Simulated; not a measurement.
Computed with DFT PBE, scalar-relativistic, plane waves, PAW. Cutoff 420 eV, Γ-centred meshes of about 0.25 Å⁻¹ or finer for metals and 0.3 Å⁻¹ for insulators (2π included), Gaussian smearing. No spin polarisation.

All energies are static (0 K, no zero-point motion).

Two relaxed structures of B3Ru5:

1.

```xyz
16
Lattice="6.3037 0.0000 0.0000 -3.1519 5.4592 0.0000 0.0000 0.0000 5.1075" Properties=species:S:1:pos:R:3 pbc="T T T"
B    -1.8860    3.2666    1.2769
B     3.7719    0.0000    1.2769
B     1.2659    2.1926    1.2769
B     2.5318    0.0000    3.8306
B     1.8860    3.2666    3.8306
B    -1.2659    2.1926    3.8306
Ru    2.3855    4.1318    1.2769
Ru    1.5328    0.0000    1.2769
Ru   -0.7664    1.3274    1.2769
Ru    3.1519    1.8197    2.5537
Ru    3.1519    1.8197    0.0000
Ru    0.0000    3.6395    0.0000
Ru    0.0000    3.6395    2.5537
Ru   -2.3855    4.1318    3.8306
Ru    4.7710    0.0000    3.8306
Ru    0.7664    1.3274    3.8306
```

2.

```xyz
8
Lattice="2.8093 0.0000 0.0000 -1.4047 2.4329 0.0000 0.0000 0.0000 13.1067" Properties=species:S:1:pos:R:3 pbc="T T T"
B     0.0000    0.0000    6.5533
B     0.0000    0.0000    1.4671
B     0.0000    0.0000   11.6395
Ru    1.4047    0.8110    5.1164
Ru    1.4047    0.8110    7.9902
Ru    0.0000    1.6220    0.0000
Ru    0.0000    1.6220   10.2308
Ru    0.0000    1.6220    2.8759
```

Question: Which is lower in energy, and by how much?

Answer: Cell 2 is lower, by 35 meV/atom. Cell 1 has space group P6_3/mcm (No. 193), 11.0 Å³/atom and no gap on its mesh; cell 2 has space group P-6m2 (No. 187), 11.2 Å³/atom and no gap. Counting B atoms around Ru (those within 1.25 times the shortest such distance or 1.15 times the sum of covalent radii; a plus sign parts nearer from farther groups; a slash parts the counts of unlike sites), cell 1 has Ru 3+2/6 and cell 2 has Ru 3/6. In cell 1, B is surrounded by 7 Ru at 2.21–2.31 Å; around Ru on a site of symmetry m2m lie 3 B at 2.21–2.24 Å, 6 Ru at 2.65–2.75 Å and 2 B at 2.74 Å; Ru on a site of symmetry 32 is surrounded by 6 B at 2.31 Å, 2 Ru at 2.55 Å and 6 Ru at 2.75 Å. In cell 2, B on a site of symmetry -6m2 has 6 Ru at 2.17 Å; B on a site of symmetry 3m has 6 Ru at 2.15–2.19 Å; Ru on a site of symmetry 3m has 3 B at 2.17 Å; 2 more sites not described. Both come from trial cells of a structure search, whose lowest cell (P-6m2, 11.1 Å³/atom) lies 91 meV/atom below the lower of the two.

Trial moments fell under 0.15 μB along the way in P6_3/mcm and P-6m2; another start might hold them. Cells relaxed within their symmetry can be saddle points. Some candidate types were left out of the draw beforehand, so a known form may be missing.

Wall time of the runs with 8 to 16 atoms in the input, where recorded: PBE single point (2 runs), 26 to 52 s each; PBE cell relaxation (3 runs), 1.9 to 3 min each. They ran on one thread of Intel Xeon at 2.7 GHz. Launch command: `dft run input.yaml --threads 1 --pin off --max-ram 2560MiB --backend cpu --events-out ev --progress --plain --runs-dir out`. Each time covers all that its run computed. The hosts were shared, so the times are rough. The program was a development build.
